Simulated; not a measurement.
Theory: DFT PBE, scalar-relativistic, plane waves, PAW. All cells share a 420 eV cutoff and Γ-centred k meshes spaced at most about 0.3 Å⁻¹ (about 0.25 or finer for metals, 2π included). No spin polarisation in the final relaxations.

Temperature and zero-point effects are left out.

Compare these two cells of RbAl2, each relaxed at this level.

A.

```cif
data_structure
_symmetry_space_group_name_H-M 'Fd-3m:1'
_symmetry_Int_Tables_number 227
_cell_length_a 8.6423
_cell_length_b 8.6423
_cell_length_c 8.6423
_cell_angle_alpha 90.000
_cell_angle_beta 90.000
_cell_angle_gamma 90.000
_cell_volume 645.49
loop_
_atom_site_label
_atom_site_type_symbol
_atom_site_symmetry_multiplicity
_atom_site_Wyckoff_symbol
_atom_site_fract_x
_atom_site_fract_y
_atom_site_fract_z
_atom_site_occupancy
Rb1 Rb 8 a 0.50000 0.00000 0.50000 1
Al1 Al 16 d 0.12500 0.62500 0.12500 1
```

B.

```cif
data_structure
_symmetry_space_group_name_H-M 'I4/mmm'
_symmetry_Int_Tables_number 139
_cell_length_a 3.7337
_cell_length_b 3.7337
_cell_length_c 13.2973
_cell_angle_alpha 90.000
_cell_angle_beta 90.000
_cell_angle_gamma 90.000
_cell_volume 185.37
loop_
_atom_site_label
_atom_site_type_symbol
_atom_site_symmetry_multiplicity
_atom_site_Wyckoff_symbol
_atom_site_fract_x
_atom_site_fract_y
_atom_site_fract_z
_atom_site_occupancy
Rb1 Rb 2 a 0.00000 0.00000 0.00000 1
Al1 Al 4 e 0.00000 0.00000 0.27992 1
```

Task: Which is lower in energy, and by how much?

Result: A is lower, by 19 meV/atom. A has the cubic Laves (C15) type, space group Fd-3m (No. 227), 26.9 Å³/atom and no gap on its mesh; B has the MoSi2 (C11b) type, space group I4/mmm (No. 139), 30.9 Å³/atom and no gap. Counting all near atoms (those within 1.25 times the shortest distance at each site; a plus sign parts nearer from farther groups), A has Rb 16, Al 6+6 and B has Rb 14, Al 4. The denser one is the lower, and pressure would at first widen the difference. Even the lower one lies +0.31 eV/atom against the reference forms of the elements (uncorrected), so neither is stable at this level. Both come from invented guesses. A third cell relaxed alike, in P6/mmm, lies 44 meV/atom below the lower of the two.

Cells relaxed within their symmetry can be saddle points.

Timing: 3 of the runs behind this (PBE cell relaxation; inputs of 3 to 6 atoms) took 14 to 65 s of wall time each, on one thread of Intel Xeon 6975P-C (Granite Rapids). Launch command: `dft run input.yaml --threads 1 --pin off --max-ram 2560MiB --backend cpu --events-out ev --progress --plain --runs-dir out`. The hosts were shared, so the times are rough. The program was a development build.
